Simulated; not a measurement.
**(10−10) slab of wurtzite GaAs, 11.5 Å thick as cut, bare faces**

PAW, plane waves, no spin–orbit coupling unless named; atoms relaxed with PBEsol, the curve by HSE06. The curve holds the local part of the PAW potentials, so its shape inside matter depends on the files.

```xyz
16
Lattice="0.0000 0.0000 6.5705 3.9889 0.0000 0.0000 0.0000 24.5150 0.0000" Properties=species:S:1:pos:R:3 pbc="T T T"
Ga    3.9882    7.5628    6.4256
Ga    1.9934   11.0835    6.5161
Ga    3.9886   14.5281    6.5378
Ga    1.9926   17.4750    0.3415
Ga    1.9940    7.0298    3.6267
Ga    3.9876    9.9768    3.2526
Ga    1.9929   13.4205    3.2323
Ga    3.9871   16.9408    3.1411
As    3.9884    7.6385    2.3786
As    1.9932   11.1121    2.4071
As    3.9873   14.5791    2.4276
As    1.9926   18.2642    2.5669
As    1.9939    6.2394    5.8513
As    3.9879    9.9242    5.7127
As    1.9940   13.3926    5.6934
As    3.9871   16.8664    5.6642
```

Planar mean of the electrostatic potential energy along the normal, from the vacuum level:

```csv
z (Å),v (eV)
0.00,0.00
0.27,0.00
0.68,0.00
0.95,0.00
1.36,0.00
1.63,0.00
2.04,0.00
2.32,0.00
2.72,0.00
3.00,0.00
3.40,-0.01
3.68,-0.02
4.09,-0.06
4.36,-0.12
4.77,-0.37
5.04,-0.78
5.45,-2.39
5.72,-3.57
6.13,-4.59
6.40,-6.28
6.81,-9.81
7.08,-10.93
7.49,-9.82
7.76,-8.64
8.17,-6.64
8.44,-4.48
8.85,-3.03
9.13,-4.35
9.53,-6.73
9.81,-7.28
10.21,-9.07
10.49,-10.55
10.90,-8.61
11.17,-7.47
11.58,-6.56
11.85,-4.91
12.26,-2.98
12.53,-3.96
12.80,-5.95
13.21,-7.22
13.48,-7.94
13.89,-10.41
14.16,-9.95
14.57,-7.60
14.85,-7.02
15.25,-5.30
15.53,-3.41
15.93,-3.60
16.21,-5.72
16.62,-8.08
16.89,-9.29
17.30,-10.76
17.57,-10.62
17.98,-7.28
18.25,-5.25
18.66,-3.86
18.93,-3.02
19.34,-1.09
19.61,-0.52
20.02,-0.17
20.29,-0.08
20.70,-0.03
20.97,-0.01
21.38,0.00
21.65,0.00
22.06,0.00
22.34,0.00
22.74,0.00
23.02,0.00
23.43,0.00
23.70,0.00
24.11,0.00
24.38,0.00
```

Question: How far below the vacuum level do the top filled and the lowest empty level lie, by each functional?

Answer: PBEsol: 4.87 and 4.02 eV (gap 0.84 eV, a 4×6×1 mesh); HSE06: 5.26 and 3.60 eV (gap 1.66 eV, a 3×4×1 mesh); r²SCAN: 5.07 and 3.79 eV (gap 1.28 eV, a 3×4×1 mesh). Either level can be a surface state and not a band edge of the crystal.

Timing: 6 timed runs behind this (inputs of 4 to 16 atoms) needed 2.5 s to 2.3 min of wall time each (median 4.6 s), on one NVIDIA GB200 GPU, with 8 threads of Arm Neoverse V2. Of these: r2SCAN single point (2 runs, 4 to 16 atoms), 2.5 to 2.6 s each; PBEsol single point (4 atoms), 2.7 s; HSE06 single point (2 runs, 4 to 16 atoms), 17 s to 2.3 min each. Launch command: `dft run in.yaml --threads 8 --pin off --max-ram 118750MiB --runs-dir r --events-out ev --progress --plain --backend cuda --devices 0, --max-vram 170GiB`. Each time covers all that its run computed. The hosts were shared, so the times are rough. The program was a development build.
